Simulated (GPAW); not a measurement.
The system is PrS.

```xyz
2
Lattice="0.0000 2.8700 2.8700 2.8700 0.0000 2.8700 2.8700 2.8700 0.0000" Properties=species:S:1:pos:R:3 pbc="T T T"
Pr    2.8700    2.8700    2.8700
S     0.0000    0.0000    0.0000
```

The cell comes from a database or a generator and needn't be the stable form of this composition.

Base run:

| Property | Result |
| --- | --- |
| Program | GPAW 26.7.0 |
| Functional | r2SCAN |
| Potentials or basis | GPAW PAW data sets (gpaw-data 1.2.1) |
| Cutoff | 800 eV |
| Basis | pw |
| k mesh | 6 × 6 × 6 |
| Occupations | gaussian, width 0.05 eV |
| Spin | collinear spin, ferromagnetic start |
| Starting moments | [4.0, 0.0] μB |
| Fixed moment | 4 μB |
| Hubbard terms | Pr f U = 7 eV |

Its results: pressure 11.8 GPa; site moments Pr +2.80; S +0.22 μB.

Q: The run is repeated on the same cell with these changes: functional from r2SCAN to PBE; hubbard terms from Pr f U = 7 eV to Pr f U = 4 eV. What comes out?

A: Pressure 8.4 GPa; site moments Pr +2.63; S +0.22 μB.

Several settings changed at once, so the effect can't be laid on one alone.

Caveats: one-centre terms of the f shell are cut off; the magnetic or orbital state may not be the lowest; the total moment is fixed, so each spin has its own Fermi level; the PAW data sets were made with another functional, which shifts forces and pressure a little (some runs).

Wall time of the runs with 2 atoms in the input: PBE+U single point, 53 s; r2SCAN+U single point, 2.8 min. They ran on one thread of Intel Xeon Platinum 8488C (Sapphire Rapids). Each time covers all that its run computed. The hosts were shared with other jobs, which can slow a run.
